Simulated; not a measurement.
**Structures of Li3BN2: which is lowest?**

Plane-wave DFT with scalar-relativistic PAW potentials, cutoff 420 eV, Γ-centred meshes chosen by cell and gap, Gaussian smearing with energies taken to zero width. Every cell was relaxed (cell and atoms) in a run of its own, within the symmetry of its start. Functional: PBE.

Relaxed structures (starts from databases or built by putting these elements on another compound's sites):
A. P6/mmm, 6 atoms in the computed cell, a = 4.267 Å, c = 3.134 Å; sites (symmetry × multiplicity) Li mmm × 3, B 6/mmm × 1, N -6m2 × 2; start: built
B. P-3m1, 6 atoms in the computed cell, a = 3.105 Å, c = 5.194 Å; sites (symmetry × multiplicity) Li -3m. × 1 + 3m. × 2, B -3m. × 1, N 3m. × 2; start: built

**Question.** Rank them by energy. Could pressure change the order?

**Answer.**
```csv
structure,group,E − E(lowest) (meV/atom),V (Å³/atom),gap on mesh (eV)
B,P-3m1,0.0,7.23,1.75
A,P6/mmm,591,8.23,0.00
```

B is lowest, 591 meV/atom under A. The lowest is also the densest of these, so pressure wouldn't bring one of the others in at first order. Other structures may lie lower than all of these, and vibrations aren't counted.

Run times: of two timed runs behind this (PBE cell relaxation; inputs of 6 atoms), the shorter needed 4.5 s of wall time and the longer 13 s, on one thread of Intel Xeon 6975P-C (Granite Rapids). The hosts were shared, so the times are rough. The program was a development build.
